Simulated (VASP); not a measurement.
# MoTe₂: phonons on a machine-learned force field

MoTe₂, P6_3/mmc (no. 194), 6 atoms in the cell. PBE with D3(BJ), phonons by finite differences on a machine-learned force field; PAW potentials Te, Mo (PBE set).

Atoms in the training cell: 72; Temperature the field is meant for (K): 700.

## Input

INCAR.step1:
```
EDIFFG   = -1E-4          # ionic threshold
IBRION   = 2              # ionic algorithm
ISIF     = 3              # what is computed and relaxed
LCHARG   = F              # write CHGCAR
LWAVE    = F              # write WAVECAR
ML_LMLFF = T            
ML_MODE  = run          
NSW      = 300            # ionic steps
```

INCAR.step2:
```
IBRION   = 6              # ionic algorithm
ISIF     = 2              # what is computed and relaxed
LCHARG   = F              # write CHGCAR
LPHON_DISPERSION= T            
LWAVE    = F              # write WAVECAR
ML_LMLFF = T            
ML_MODE  = run          
NFREE    = 4            
NSW      = 1              # ionic steps
PHON_NWRITE= -3           
POTIM    = 0.015          # step
```

KPOINTS:
```
k-points
0
Gamma
  1 1 1
```

QPOINTS:
```
path GMKGALHA,LM,KH
10
line-mode
reciprocal
 0.0000000000  0.0000000000  0.0000000000  G
 0.5000000000  0.0000000000  0.0000000000  M

 0.5000000000  0.0000000000  0.0000000000  M
 0.3333333333  0.3333333333  0.0000000000  K

 0.3333333333  0.3333333333  0.0000000000  K
 0.0000000000  0.0000000000  0.0000000000  G

 0.0000000000  0.0000000000  0.0000000000  G
 0.0000000000  0.0000000000  0.5000000000  A

 0.0000000000  0.0000000000  0.5000000000  A
 0.5000000000  0.0000000000  0.5000000000  L

 0.5000000000  0.0000000000  0.5000000000  L
 0.3333333333  0.3333333333  0.5000000000  H

 0.3333333333  0.3333333333  0.5000000000  H
 0.0000000000  0.0000000000  0.5000000000  A

 0.5000000000  0.0000000000  0.5000000000  L
 0.5000000000  0.0000000000  0.0000000000  M

 0.3333333333  0.3333333333  0.0000000000  K
 0.3333333333  0.3333333333  0.5000000000  H
```

POSCAR.step1:
```
Te2Mo
1.0
    3.5182000000      0.0000000000      0.0000000000
   -1.7591000000      3.0468505756      0.0000000000
    0.0000000000      0.0000000000     13.9736000000
Te Mo
4 2
Direct
    0.6666666667      0.3333333333      0.3790000000
    0.3333333333      0.6666666667      0.8790000000
    0.6666666667      0.3333333333      0.1210000000
    0.3333333333      0.6666666667      0.6210000000
    0.6666666667      0.3333333333      0.7500000000
    0.3333333333      0.6666666667      0.2500000000
```

POSCAR.step2:
```
Te2Mo
1.0
   21.1092000000      0.0000000000      0.0000000000
  -10.5546000000     18.2811034536      0.0000000000
    0.0000000000      0.0000000000     27.9472000000
Te Mo
288 144
Direct
    0.1111111111      0.0555555556      0.1895000000
    0.1111111111      0.0555555556      0.6895000000
    0.1111111111      0.2222222222      0.1895000000
    0.1111111111      0.2222222222      0.6895000000
    0.1111111111      0.3888888889      0.1895000000
    0.1111111111      0.3888888889      0.6895000000
    0.1111111111      0.5555555556      0.1895000000
    0.1111111111      0.5555555556      0.6895000000
    0.1111111111      0.7222222222      0.1895000000
    0.1111111111      0.7222222222      0.6895000000
    0.1111111111      0.8888888889      0.1895000000
    0.1111111111      0.8888888889      0.6895000000
    0.2777777778      0.0555555556      0.1895000000
    0.2777777778      0.0555555556      0.6895000000
    0.2777777778      0.2222222222      0.1895000000
    0.2777777778      0.2222222222      0.6895000000
    0.2777777778      0.3888888889      0.1895000000
    0.2777777778      0.3888888889      0.6895000000
    0.2777777778      0.5555555556      0.1895000000
    0.2777777778      0.5555555556      0.6895000000
    0.2777777778      0.7222222222      0.1895000000
    0.2777777778      0.7222222222      0.6895000000
    0.2777777778      0.8888888889      0.1895000000
    0.2777777778      0.8888888889      0.6895000000
    0.4444444444      0.0555555556      0.1895000000
    0.4444444444      0.0555555556      0.6895000000
    0.4444444444      0.2222222222      0.1895000000
    0.4444444444      0.2222222222      0.6895000000
    0.4444444444      0.3888888889      0.1895000000
    0.4444444444      0.3888888889      0.6895000000
    0.4444444444      0.5555555556      0.1895000000
    0.4444444444      0.5555555556      0.6895000000
    0.4444444444      0.7222222222      0.1895000000
    0.4444444444      0.7222222222      0.6895000000
    0.4444444445      0.8888888889      0.1895000000
    0.4444444445      0.8888888889      0.6895000000
    0.6111111111      0.0555555556      0.1895000000
    0.6111111111      0.0555555556      0.6895000000
    0.6111111111      0.2222222222      0.1895000000
    0.6111111111      0.2222222222      0.6895000000
    0.6111111111      0.3888888889      0.1895000000
    0.6111111111      0.3888888889      0.6895000000
    0.6111111111      0.5555555556      0.1895000000
    0.6111111111      0.5555555556      0.6895000000
    0.6111111111      0.7222222222      0.1895000000
    0.6111111111      0.7222222222      0.6895000000
    0.6111111111      0.8888888889      0.1895000000
    0.6111111111      0.8888888889      0.6895000000
    0.7777777778      0.0555555556      0.1895000000
    0.7777777778      0.0555555556      0.6895000000
    0.7777777778      0.2222222222      0.1895000000
    0.7777777778      0.2222222222      0.6895000000
    0.7777777778      0.3888888889      0.1895000000
    0.7777777778      0.3888888889      0.6895000000
    0.7777777778      0.5555555556      0.1895000000
    0.7777777778      0.5555555556      0.6895000000
    0.7777777778      0.7222222222      0.1895000000
    0.7777777778      0.7222222222      0.6895000000
    0.7777777778      0.8888888889      0.1895000000
    0.7777777778      0.8888888889      0.6895000000
    0.9444444444      0.0555555556      0.1895000000
    0.9444444444      0.0555555556      0.6895000000
    0.9444444444      0.2222222222      0.1895000000
    0.9444444444      0.2222222222      0.6895000000
    0.9444444444      0.3888888889      0.1895000000
    0.9444444444      0.3888888889      0.6895000000
    0.9444444444      0.5555555556      0.1895000000
    0.9444444444      0.5555555556      0.6895000000
    0.9444444444      0.7222222222      0.1895000000
[... 311 lines left out ...]
    0.2222222222      0.7777777778      0.1250000000
    0.2222222222      0.7777777778      0.6250000000
    0.2222222222      0.9444444444      0.1250000000
    0.2222222222      0.9444444444      0.6250000000
    0.3888888889      0.1111111111      0.1250000000
    0.3888888889      0.1111111111      0.6250000000
    0.3888888889      0.2777777778      0.1250000000
    0.3888888889      0.2777777778      0.6250000000
    0.3888888889      0.4444444444      0.1250000000
    0.3888888889      0.4444444444      0.6250000000
    0.3888888889      0.6111111111      0.1250000000
    0.3888888889      0.6111111111      0.6250000000
    0.3888888889      0.7777777778      0.1250000000
    0.3888888889      0.7777777778      0.6250000000
    0.3888888889      0.9444444444      0.1250000000
    0.3888888889      0.9444444444      0.6250000000
    0.5555555556      0.1111111111      0.1250000000
    0.5555555556      0.1111111111      0.6250000000
    0.5555555556      0.2777777778      0.1250000000
    0.5555555556      0.2777777778      0.6250000000
    0.5555555556      0.4444444444      0.1250000000
    0.5555555556      0.4444444444      0.6250000000
    0.5555555556      0.6111111111      0.1250000000
    0.5555555556      0.6111111111      0.6250000000
    0.5555555556      0.7777777778      0.1250000000
    0.5555555556      0.7777777778      0.6250000000
    0.5555555556      0.9444444444      0.1250000000
    0.5555555556      0.9444444444      0.6250000000
    0.7222222222      0.1111111111      0.1250000000
    0.7222222222      0.1111111111      0.6250000000
    0.7222222222      0.2777777778      0.1250000000
    0.7222222222      0.2777777778      0.6250000000
    0.7222222222      0.4444444444      0.1250000000
    0.7222222222      0.4444444444      0.6250000000
    0.7222222222      0.6111111111      0.1250000000
    0.7222222222      0.6111111111      0.6250000000
    0.7222222222      0.7777777778      0.1250000000
    0.7222222222      0.7777777778      0.6250000000
    0.7222222222      0.9444444444      0.1250000000
    0.7222222222      0.9444444444      0.6250000000
    0.8888888889      0.1111111111      0.1250000000
    0.8888888889      0.1111111111      0.6250000000
    0.8888888889      0.2777777778      0.1250000000
    0.8888888889      0.2777777778      0.6250000000
    0.8888888889      0.4444444444      0.1250000000
    0.8888888889      0.4444444444      0.6250000000
    0.8888888889      0.6111111111      0.1250000000
    0.8888888889      0.6111111111      0.6250000000
    0.8888888889      0.7777777778      0.1250000000
    0.8888888889      0.7777777778      0.6250000000
    0.8888888889      0.9444444444      0.1250000000
    0.8888888889      0.9444444444      0.6250000000
```

Commands (each step's output is kept before the next begins):
```
cat potpaw_PBE.64/Te/POTCAR potpaw_PBE.64/Mo/POTCAR > POTCAR
cp ../ML_FF.fit ML_FF
cp INCAR.step1 INCAR
cp POSCAR.step1 POSCAR
mpirun -np 1 vasp_gam > vasp.out
cp INCAR.step2 INCAR
cp POSCAR.step2 POSCAR
mpirun -np 8 vasp_gam > vasp.out
```

## Result

- Highest frequency (cm⁻¹): 290
- Lowest frequency, negative if imaginary (cm⁻¹): 0.0
- Atoms in the supercell: 432

Frequencies at the named points (cm⁻¹):

| Point | Frequencies |
|---|---|
| G | 0, 0, 0, 27, 27, 36, 117, 117, 120, 120, 170, 178, 236, 236, 236, 236, 287, 290 |
| M | 72, 75, 99, 101, 103, 111, 130, 132, 147, 155, 164, 166, 228, 228, 241, 242, 256, 259 |
| K | 60, 60, 104, 104, 112, 116, 145, 146, 146, 150, 152, 152, 216, 216, 245, 245, 246, 247 |
| A | 19, 19, 19, 19, 26, 26, 118, 118, 118, 118, 174, 174, 236, 236, 236, 236, 288, 288 |
| L | 74, 74, 100, 100, 106, 106, 131, 131, 151, 151, 165, 165, 228, 228, 242, 242, 257, 257 |
| H | 59, 59, 105, 105, 114, 114, 145, 145, 148, 148, 153, 153, 216, 216, 245, 245, 246, 246 |

Limits: The field has no long-range dipole term, so there is no LO-TO splitting; the phonons are those of the given lattice: the second step repeats it, not the cell that the first step relaxed.

VASP 6.6.1 took 48 s on 8 cores (AMD EPYC 7R13 (Zen 3)), a shared host.
